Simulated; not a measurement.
Method: DFT PBE, scalar-relativistic, plane waves, PAW. Settings: cutoff 420 eV, Γ-centred meshes spaced at most about 0.3 Å⁻¹ (2π included), Gaussian smearing. No spin polarisation.

Temperature and zero-point effects are left out.

Two forms of KBr were relaxed alike.

A.

```
K Br
1.0
     0.00000    3.35272    3.35272
     3.35272    0.00000    3.35272
     3.35272    3.35272    0.00000
K Br
1 1
Cartesian
  0.0000 0.0000 0.0000
  3.3527 3.3527 3.3527
```

B.

```
K Br
1.0
     2.16212   -6.50174    0.00000
     2.16212    6.50174    0.00000
     0.00000    0.00000    5.10544
K Br
2 2
Direct
  0.87733 0.12268 0.75000
  0.12268 0.87733 0.25000
  0.62230 0.37770 0.75000
  0.37770 0.62230 0.25000
```

Problem. Which is lower in energy, and by how much?

Solution. A is lower, by 54 meV/atom. A has the rock salt type, space group Fm-3m (No. 225), 37.7 Å³/atom and a gap of 4.31 eV on its mesh; B has space group Cmcm (No. 63), 35.9 Å³/atom and a gap of 4.01 eV. Counting Br atoms around K (those within 1.25 times the shortest such distance or 1.15 times the sum of covalent radii; a plus sign parts nearer from farther groups), A has K 6 and B has K 5+2. The lower one is the more open, so pressure narrows the difference. Origin: A, reached from a cell as deposited in COD, among other starts; B, invented.

Kohn–Sham gaps at this level usually fall short of measured ones. Cells relaxed within their symmetry can be saddle points.
